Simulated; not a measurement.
LuBi built on the zincblende prototype, relaxed with r2SCAN, was run in a PAW code under altered settings. All numbers are computed, without spin polarisation but where a row says otherwise.

```xyz
2
Lattice="0.0000 3.4624 3.4624 3.4624 0.0000 3.4624 3.4624 3.4624 0.0000" Properties=species:S:1:pos:R:3 pbc="T T T"
Lu    0.0000    0.0000    0.0000
Bi    1.7312    1.7312    1.7312
```

The base run's other keys:
```yaml
kpoints:
  mp_grid: { grid: [4, 4, 4] }
hamiltonian:
  xc: hse06
scf:
  occupations: { method: fixed }
  n_extra_bands: 4
```

It takes 18 iterations with 1639 plane waves at 420 eV and 8 k points, and leaves a mean stress of +0.58 GPa. The gap over this mesh is 2.138 eV.

Outcomes, with energy and stress as changes against the base:

| setting | outcome | ΔF (meV/atom) | Δ mean stress (GPa) | gap on the mesh (eV) | iterations |
| --- | --- | --- | --- | --- | --- |
| PBE hybrid, exx coeff 0.2, unscreened | converged | – | 0.0 | 2.533 | 15 |
| PBE hybrid, exx coeff 0.2, omega 0.2078 1/Å | converged | – | +0.1 | 2.005 | 16 |
| PBE hybrid, exx coeff 0.3, omega 0.1 1/Å | converged | – | -0.1 | 2.628 | 18 |
| PBE hybrid, exx coeff 1.0, omega 0.1 1/Å | converged | – | -0.9 | 5.379 | 26 |
| accuracy: low | converged | 0.0 | 0.0 | 2.138 | 18 |
| magnetization.initial_magnetization: 0.5 | refused | – | – | – | – |

A dash marks a value that wasn't obtained or can't be compared. Stress is positive in compression.

- PBE hybrid, exx coeff 0.2, unscreened. That is 20 % exact exchange, at all ranges, against HSE06's 25 % screened at 0.208 1/Å. The mean stress moves by 0.0 GPa and the gap on the mesh by +0.395 eV (to 2.533). Totals of different functionals aren't comparable.
- PBE hybrid, exx coeff 0.2, omega 0.2078 1/Å. That is 20 % exact exchange, screened with ω = 0.2078 1/Å, against HSE06's 25 % screened at 0.208 1/Å. The mean stress moves by +0.1 GPa and the gap on the mesh by -0.133 eV (to 2.005). Totals of different functionals aren't comparable.
- PBE hybrid, exx coeff 0.3, omega 0.1 1/Å. That is 30 % exact exchange, screened with ω = 0.1 1/Å, against HSE06's 25 % screened at 0.208 1/Å. The mean stress moves by -0.1 GPa and the gap on the mesh by +0.490 eV (to 2.628). Totals of different functionals aren't comparable. The program warns that on this mesh the truncation of the exchange isn't bounded, so part of the change can be an error of the mesh.
- PBE hybrid, exx coeff 1.0, omega 0.1 1/Å. That is 100 % exact exchange, screened with ω = 0.1 1/Å, against HSE06's 25 % screened at 0.208 1/Å. The mean stress moves by -0.9 GPa and the gap on the mesh by +3.241 eV (to 5.379). Totals of different functionals aren't comparable. The program warns that on this mesh the truncation of the exchange isn't bounded, so part of the change can be an error of the mesh.
- magnetization.initial_magnetization: 0.5. The program doesn't start. Error: inconsistent input (scf.occupations.method, magnetization): a σ = 0 step fill (method: fixed, or a smearing width below the step floor) with no hard lock on the total moment puts the same N_el/2 bands in each spin channel, which gives a total moment of zero, but the starting moments sum to +0.5000 μB […]

Within 1 meV an atom, 0.1 GPa and 0.005 eV of the base stay: accuracy: low.

Spin-orbit coupling is left out; in compounds of Pb, Bi, Tl or Hg it can lower a gap by up to about 1 eV, split its edges or invert the bands.

The program warns that its thresholds are loose for a hybrid's stress.

The meshes of the hybrids are coarse, so their gaps aren't converged to the digits shown.

Time and hardware: 6 of the runs behind this (inputs of 2 atoms) needed 11 to 17 s of wall time each (median 13 s), on 4 threads (processor not recorded). For example: HSE06 single point, 12 s. Launch command: `dft run input.yaml --threads 4 --pin off --max-ram 3686MiB --backend cpu --events-out ev --progress --plain --runs-dir out`. The program was a development build.
